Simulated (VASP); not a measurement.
Input of a VASP 6.6.1 run:

File POSCAR:

```
W
1.0
    1.7307842337      0.9992687433      3.2095318524
   -1.7307842337      0.9992687433      3.2095318524
    0.0000000000     -1.9985374865      3.2095318524
W
2
Direct
    0.2275400000      0.2275400000      0.2275400000
    0.7724600000      0.7724600000      0.7724600000
```

INCAR.step1

```
SYSTEM = W
  ALGO = Normal
  EDIFF = 1E-4
  ENCUT = 520
  GGA = PE
  ISMEAR = 0
  LASPH = .True.
  LCHARG = .False.
  LREAL = .False.
  LWAVE = .True.
  NBANDS = 21
  NELM = 100
  PREC = Accurate
  SIGMA = 0.1
```

INCAR.step2

```
SYSTEM = W
  ALGO = Normal
  EDIFF = 1E-7
  ENCUT = 520
  ISIF = 2
  ISMEAR = 0
  ISTART = 1
  LASPH = .True.
  LCHARG = .False.
  LMIXTAU = .True.
  LREAL = .False.
  LWAVE = .False.
  METAGGA = R2SCAN
  NBANDS = 21
  NELM = 100
  PREC = Accurate
  SIGMA = 0.1
```

KPOINTS

```
k-points
0
Gamma
  6 6 6
  0 0 0
```

Potentials or basis: VASP PAW PBE potentials, release 64 (W_sv).

Launch:

```bash
$ cat potpaw_PBE.64/W_sv/POTCAR > POTCAR
$ cp INCAR.step1 INCAR
$ mpirun -np 1 vasp_std > vasp.out
$ cp INCAR.step2 INCAR
$ mpirun -np 1 vasp_std > vasp.out
```

Estimate the pressure.

47.5 GPa.

What does it give for the largest force?

8.891 eV/Å.

Estimate the band gap on the k mesh.

none (metal or under the smearing width).

Forces in eV/Å, atoms in the order of the input:
```
W    0.000  0.000  8.891
W    0.000  0.000 -8.891
```

Caveat: the k mesh is coarse (spacing up to 0.37 Å⁻¹), so the values aren't converged; the pressure on the cell as given is tens of GPa; the PAW data sets were made with another functional, which shifts forces and pressure a little. The run has no spin-orbit coupling, so splittings on W are missing.

Timing: the r2SCAN single point behind this (2 atoms in its input) took 37 s of wall time on one MPI rank of Intel Xeon 6975P-C (Granite Rapids). The host was shared with other jobs.
